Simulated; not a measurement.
**InGaAs2: the cell at several levels of theory**

Cell and atoms of an ordered 8-atom cell of InGaAs2 on the zincblende lattice (I-42d) are relaxed in turn with PBE and r2SCAN. This is a trial cell built on a prototype, not taken from a measured structure, and it needn't be the compound's ground state.

Program: an electronic-structure code. PAW datasets, plane waves, zero pressure. These are computed values for a spin-unpolarised cell that may be hypothetical; none is a measurement.

## (1) The cell

This is the cell as the run starts from it, not yet at rest; its lengths are not the crystal's.

Space group I-42d (No. 122), tetragonal; conventional cell a = 5.717 Å, c = 11.433 Å, 23.35 Å³ an atom. Around Ga lie 4 As at 2.48 Å; around As lie 2 Ga at 2.48 Å and 2 In at 2.48 Å; around In lie 4 As at 2.48 Å.

The structure in full:

Space group I-42d (No. 122). a = 5.717 Å, b = 5.717 Å, c = 11.433 Å, α = 90.00°, β = 90.00°, γ = 90.00°
| atom | site | symmetry | x | y | z |
| --- | --- | --- | --- | --- | --- |
| Ga | 4a | -4.. | 0.0000 | 0.0000 | 0.0000 |
| As | 8d | .2. | 0.2500 | 0.2500 | 0.1250 |
| In | 4b | -4.. | 0.5000 | 0.5000 | 0.0000 |

## (2) PBE: cell and atoms

The input, input.yaml:

```yaml
crystal:
  lattice:
    - [-2.8582879777, 2.8582879777, 5.7165759554]
    - [2.8582879777, -2.8582879777, 5.7165759554]
    - [2.8582879777, 2.8582879777, -5.7165759554]
  atoms:
    - { symbol: Ga, position: [0.0, 0.0, 0.0] }
    - { symbol: As, position: [0.375, 0.375, 0.5] }
    - { symbol: Ga, position: [0.75, 0.25, 0.5] }
    - { symbol: As, position: [0.125, 0.625, 0.0] }
    - { symbol: In, position: [0.5, 0.5, 0.0] }
    - { symbol: As, position: [0.875, 0.875, 0.5] }
    - { symbol: In, position: [0.25, 0.75, 0.5] }
    - { symbol: As, position: [0.625, 0.125, 0.0] }
kpoints:
  mp_grid: { grid: [6, 6, 6] }
hamiltonian:
  xc: pbe
scf:
  occupations: { method: fermi_dirac, width: 0.02 }
relax:
  f_tol: 0.005
  cell: {}
```

On the command line:

```bash
$ dft run input.yaml --threads 2 --pin off --max-ram 20275MiB --backend cpu --events-out ev --progress --plain --runs-dir out
```

Standard output, cut to the lines that bear on the results:

```text
[...]
Pseudopotentials: kind: paw
Pseudopotential: Ga, paw, valence charge 13, recommended cutoff 420 eV (normal), Ga.paw
Pseudopotential: As, paw, valence charge 15, recommended cutoff 420 eV (normal), As.paw
Pseudopotential: In, paw, valence charge 13, recommended cutoff 420 eV (normal), In.paw
Functional definition: PBE
[...]
Crystal: 8 atoms, lattice volume = 186.813 Å³
Basis set: ecut = 420 eV, 3739 PW (Γ), exchange–correlation on 96×96×96 points (8 copies of the dense FFT grid, shifted against one another)
Bands: 68, of which v1, the nominal top of the filled ones, is band 56 counted from 1 (55 counted from 0)
Symmetry: 8 space group operations
Space group: I-42d (ITA 122), of the structure as read, at distance tolerance 5.7e-5 Å
k-points: 30 of 216 (time reversal used)
[...]
SCF iter   1: F=—  HF=-38187.418939 eV  |F-HF|=—  |Δ(HF+E_count)|=         —  Δρ=1.69e-3  dr2=9.72e-3  ethr=1.77e-3  ⟨swp⟩=6.3  Hψ=7923  notcnv=0  defer=3
[...]
relax step   1: F+E_penalty+E_count = -38187.41259025 eV  Δ(F+E_penalty+E_count) = +0.000e0 eV  max|allowed force component| = 1.823e0 eV/Å  Δτ_max = 0.0000 Å  P = +10.437 GPa  Ω = 186.813 Å³  (7 SCF iters, dr2 threshold 1.00e-7 eV, accepted)
[...]
  atom   2  As    -0.00056453     0.00000000     0.00000000
  atom   3  Ga     0.00000000     0.00000000     0.00000000
  atom   4  As    -0.00000000    -0.00056453     0.00000000
  atom   5  In     0.00000000     0.00000000     0.00000000
  atom   6  As     0.00056453     0.00000000     0.00000000
  atom   7  In     0.00000000    -0.00000000     0.00000000
  atom   8  As    -0.00000000     0.00056453     0.00000000
[...]
--- Stress (GPa, compression-positive) ---
        0.009061      -0.000000       0.000000
       -0.000000       0.009061      -0.000000
        0.000000       0.000000       0.005498
  P = ⅓ Tr σ = 0.0079 GPa (0.079 kbar)
--- Relaxed structure (5 steps of the walk, 5 accepted, 1 SCFs on fresh bases) ---
  F+E_penalty+E_count = -38188.59355013 eV   max|allowed force component| = 5.645e-4 eV/Å   (the final SCF, on the basis selected at the relaxed cell)
  cell:  # Å, volume = 211.9248 Å³
    - [-2.9880826378440144, 2.9880826378440144, 5.933851382113074]
    - [2.9880826378440144, -2.9880826378440144, 5.933851382113074]
    - [2.9880826378440144, 2.9880826378440144, -5.933851382113074]
  atoms:
    - { symbol: Ga, position: [-2.3707420773925228e-21, -5.879440351929842e-19, -5.903147772703767e-19] }
    - { symbol: As, position: [0.375, 0.3502068994759002, 0.4752068994759002] }
    - { symbol: Ga, position: [0.75, 0.25, 0.5] }
    - { symbol: As, position: [0.10020689947590017, 0.625, -0.024793100524099887] }
    - { symbol: In, position: [0.5, 0.5, -5.903147772703776e-19] }
    - { symbol: As, position: [0.875, 0.8997931005240999, 0.5247931005240999] }
    - { symbol: In, position: [0.25, 0.75, 0.5] }
    - { symbol: As, position: [0.6497931005241, 0.12500000000000006, 0.024793100524099887] }
```

Wall time 66 s (2 threads of AMD EPYC 7R13 (Zen 3), shared host); peak memory 0.94 GiB.

Ionic steps:

```tsv
step	energy change (meV/atom)	largest force (eV/Å)	pressure (GPa)	volume (Å³/atom)
1	0.0	1.8231	10.44	23.352
2	-143.0	0.2697	-0.94	26.958
3	-146.6	0.0627	-0.30	26.634
4	-146.9	0.0055	0.01	26.488
5	-146.9	0.0002	0.00	26.491
6	-147.6	0.0006	0.01	26.491
```

Step 6 solves the same cell on a plane-wave basis chosen anew, so the energy can jump there without a move.

The table lists every geometry solved, with passes on a fresh basis, whose energies don't compare exactly with the rows above.

|  | before | after | change |
| --- | --- | --- | --- |
| a (Å) | 5.717 | 5.976 | +4.54 % |
| c (Å) | 11.433 | 11.868 | +3.80 % |
| volume (Å³/atom) | 23.352 | 26.491 | +13.44 % |
| shortest distance (Å) | 2.475 | 2.499 | +0.95 % |
| space group | I-42d | I-42d | same |

[end of part 1 of 2]
